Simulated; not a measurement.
An input:

```yaml
crystal:
  lattice:
    - [3.6091529458, 0.0, 0.0]
    - [-1.8045764729, 3.1256181372, 0.0]
    - [0.0, 0.0, 5.8053239289]
  atoms:
    - { symbol: Er, position: [0.3333333333, 0.6666666667, 0.25], spin: 2.429 }
    - { symbol: Er, position: [0.6666666667, 0.3333333333, 0.75], spin: -2.665 }
hamiltonian:
  xc: rpbe
  pseudopotentials:
    kind: paw
    paw:
      Er: "pseudopotentials/Er.paw"
basis:
  ecutwfc: 420
  fft_grid_basis: typed
kpoints:
  mp_grid: { grid: [13, 13, 7], shift: [0, 0, 0] }
magnetization:
  spin_polarized: true
scf:
  occupations: { method: fermi_dirac, width: 0.05 }
output:
  stress: true
```

Output

```
Warning: where an SCF of this run starts from atoms to list the orders of its open shells, Er (site 0, from 0) starts with 2.52 μB on its 4f shell, in the place of the 2.43 μB that the deck gives it: an open f shell starts with all that it can hold by Hund's first rule. To start from spheres of the given moment, type scf.initial_density.shell_occupations: []
Engine: dft, x86_64-unknown-linux-gnu
Pseudopotentials: kind: paw
Pseudopotential: Er, paw, valence charge 22, recommended cutoff 420 eV (normal) 
Functional definition: RPBE
  parameter kappa = 0.804
  parameter beta = 0.06672455060314922
  exchange = rpbe_x(kappa = kappa, mu = beta*pi^2/3)
  correlation = pbe_c(beta = beta)
Crystal: 2 atoms, lattice volume = 65.489 Å³
Basis set: ecut = 420 eV, 1267 PW (Γ)
Bands: 30, of which v1, the nominal top of the filled ones, is band 22 counted from 1 (21 counted from 0)
Symmetry: 12 space group operations
Space group: P-6m2 (ITA 187), of the structure as read, at distance tolerance 4.0e-5 Å
Magnetic group: BNS 187.209 (UNI 1439), of the structure as read, at distance tolerance 4.0e-5 Å
k-points: 84 of 1183 (time reversal used)
Non-local potential: Er, projectors of the file, l = 0: 3, l = 1: 2, l = 2: 2, l = 3: 3
PAW form: soft (Blöchl's): semilocal exchange-correlation on the pseudo side does not see the compensation charge
PAW frozen core: Er, regenerated for the run's functional, and the local potential with it (the file was generated under x = pbe(κ = 0.804, μ = 0.2195149727645171), c = pbe(β = 0.06672455060314922))
PAW one-centre angular grid: Er, 590 points (default); XC on 64 Gauss nodes
Initial density: superposition of atomic densities (chi_scale 0.1, normalization cell)
Starting moments: Σ|m| = 5.094 μB on 2 of 2 sites
Initial wavefunctions: pseudopotential atomic-orbital guess
Functional: x = rpbe, c = pbe(β = 0.06672455060314922)
SCF iter   1: F=—  HF=-24196.847736 eV  |F-HF|=—  |Δ(HF+E_count)|=         —  Δρ=1.04e-2 (↑9.95e-3 ↓1.04e-2)  dr2=2.29e-1  dr2_m=4.14e-3  M=-0.073 μB ∫|m|=5.038 μB  β_m=0.30  ethr=3.10e-3  ⟨swp⟩=5.6  Hψ=19729  notcnv=0  defer=3
Mixer restart at iter 1: flushing history
spin=Collinear: Kerker preconditioning applied to the charge; magnetization (m = ρ↑ − ρ↓) channel mixes plain (no charge-response kernel on spin).
SCF iter   2: F=—  HF=-24196.830740 eV  |F-HF|=—  |Δ(HF+E_count)|=   1.70e-2  Δρ=5.54e-3 (↑5.20e-3 ↓5.54e-3)  dr2=7.56e-2  dr2_m=2.33e-3  M=-0.066 μB ∫|m|=5.011 μB  β_m=0.44  ethr=5.20e-4  ⟨swp⟩=3.0  Hψ=11659  notcnv=0  defer=32
SCF iter   3: F=—  HF=-24196.810569 eV  |F-HF|=—  |Δ(HF+E_count)|=   2.02e-2  Δρ=3.60e-3 (↑3.49e-3 ↓3.60e-3)  dr2=3.92e-2  dr2_m=6.12e-4  M=-0.054 μB ∫|m|=4.986 μB  β_m=0.46  ethr=1.72e-4  ⟨swp⟩=3.1  Hψ=8857  notcnv=0  defer=32
...
SCF iter   6: F=—  HF=-24197.856970 eV  |F-HF|=—  |Δ(HF+E_count)|=   3.91e-8  Δρ=1.19e-5 (↑1.89e-6 ↓1.19e-5)  dr2=1.02e-7  dr2_m=2.12e-8  M=0.000 μB ∫|m|=5.342 μB  ethr=8.15e-10  ⟨swp⟩=2.1  Hψ=104623  notcnv=0
SCF iter   7: F=—  HF=-24197.856970 eV  |F-HF|=—  |Δ(HF+E_count)|=   1.04e-7  Δρ=1.68e-5 (↑2.69e-6 ↓1.68e-5)  dr2=1.97e-7  dr2_m=4.09e-8  M=-0.000 μB ∫|m|=5.343 μB  ethr=4.62e-10  ⟨swp⟩=2.4  Hψ=120223  notcnv=0
SCF iter   8: F=—  HF=-24197.856970 eV  |F-HF|=—  |Δ(HF+E_count)|=   1.55e-7  Δρ=1.23e-5 (↑1.21e-5 ↓1.23e-5)  dr2=2.41e-7  dr2_m=4.43e-8  M=-0.000 μB ∫|m|=5.342 μB  ethr=9.19e-10  ⟨swp⟩=2.1  Hψ=115009  notcnv=0
SCF iter   9: F=—  HF=-24197.856970 eV  |F-HF|=—  |Δ(HF+E_count)|=   1.29e-9  Δρ=5.93e-6 (↑5.93e-6 ↓1.90e-6)  dr2=3.69e-8  dr2_m=5.70e-9  M=-0.000 μB ∫|m|=5.342 μB  ethr=2.27e-10  ⟨swp⟩=1.1  Hψ=75934  notcnv=0
SCF iter  10: F=-24197.856970 eV  HF=-24197.856970 eV  |F-HF|=6.54e-9  |Δ(HF+E_count)|=   3.30e-9  Δρ=2.40e-6 (↑1.96e-6 ↓2.40e-6)  dr2=5.47e-9  dr2_m=1.33e-9  M=-0.000 μB ∫|m|=5.342 μB  ethr=1.43e-10  ⟨swp⟩=2.0  Hψ=87161  notcnv=0
an SCF along what the orbitals of the run's state read of its open shells (or to have them read: on a GPU, or by another smearing), with 11 of the crystal's symmetry operations given up (592 k-points in place of 84), reached no lower state that the run goes on to. This is no proof of a minimum
SCF converged after 42 iterations
Magnetization: 0.0015 μB (22.0007 up, 21.9993 down)
Absolute magnetization: 5.3384 μB (∫|ρ↑−ρ↓|, with the PAW one-centre terms)
Spin contamination: 2.3549 ħ² per cell (⟨S²⟩ above its minimum at these occupations)
Per-site moments (μB) at R_I (Å): [(2.591653625714877, 1.4739267157910954), (-2.5907465451352043, 1.4739267157910954)]
Free energy (F): -24197.856970 eV
Harris-Foulkes:  -24197.856970 eV  (|F-HF|=8.89e-8)
Internal energy: -24197.743930 eV  (E = F + TS)
E sigma→0 (E₀):  -24197.800450 eV
Entropy (-TS):   -0.113040 eV (-56.520 meV/atom)
Fermi energy:    11.984854 eV
--- Per-component energies (eV) ---
  E_band       = -0.130564
  E_kinetic    = 753.328715
  E_local      = -9288.418492  (includes V_loc(G=0)·N_el)
  E_nonlocal   = 1345.344355
  E_hartree    = 3957.518787
  E_xc         = -390.388802
  E_vxc        = -454.752149  (∫ρ·V_xc dr)
  E_paw        = -14283.292777  (= ΣΔE_a)
  E_vpaw       = -270.673274  (= ΣTr[D̂ρ^β])
  E_aug_tail   = 0.000002  (compensation charges beyond the density's cutoff)
  E_ewald      = -6291.540873
  E_core_change = -0.294846  (= ΣΔE_core)
  E_smearing   = -0.113040  (= −TS)
  E_closure    = 0.000000  (closes the sum)
  Σ components = -24197.856970   (vs F -24197.856970, Δ=0.00e0)
--- Stress (GPa, compression-positive) ---
        2.458558       0.000000       0.000000
        0.000000       2.494086      -0.034091
        0.000000      -0.034026       2.824802
  P = ⅓ Tr σ = 2.5925 GPa (25.925 kbar)
--- Band table (eV; the first three rows and the last of 644) ---
  k-point 0 ↑: bands = ["-37.6851", "-36.5444", "-11.7991", "-11.5960", "-11.5945", "-10.8578", "-10.7477", "-10.7468", "6.8565", "8.8667", "8.8686", "9.1367", "9.6372", "9.7613", "9.8510", "9.8515", "10.1055", "10.8282", "10.9560", "11.0662", "11.0666", "12.0285", "12.0791", "12.1626", "12.9014", "14.4724", "14.4755", "14.6907", "15.2256", "15.2264"]
  k-point 1 ↑: bands = ["-37.6851", "-36.5444", "-11.7848", "-11.5957", "-11.5942", "-10.8752", "-10.7481", "-10.7472", "6.9932", "8.8670", "8.8690", "9.1350", "9.6361", "9.7614", "9.8512", "9.8515", "9.9395", "10.8261", "10.9566", "11.0671", "11.0675", "12.0153", "12.0810", "12.1640", "12.8966", "14.4113", "14.4142", "14.5463", "15.1033", "15.1041"]
  k-point 2 ↑: bands = ["-37.6849", "-36.5446", "-11.7508", "-11.5950", "-11.5933", "-10.9167", "-10.7489", "-10.7481", "7.3867", "8.8675", "8.8699", "9.1312", "9.4325", "9.6510", "9.7618", "9.8514", "9.8518", "10.8259", "10.9580", "11.0690", "11.0694", "11.9948", "12.0845", "12.1670", "12.9871", "14.1698", "14.3312", "14.3341", "14.8498", "14.8504"]
  k-point 321 ↓: bands = ["-37.6650", "-36.5232", "-11.9070", "-11.7395", "-11.6899", "-11.0392", "-10.8938", "-10.8716", "8.8276", "8.9178", "9.1696", "9.6858", "9.7041", "9.8038", "9.8278", "10.4123", "10.7562", "10.9025", "10.9493", "11.0083", "11.0654", "11.9449", "12.0450", "12.1587", "12.5115", "12.6956", "13.3325", "13.3983", "14.9776", "15.6536"]
```

The f occupation was not exhaustively searched.

The RPBE equation of state behind this (2 atoms in its input) needed 4.9 min (wall time) on 4 threads (processor not recorded). The program was a development build.
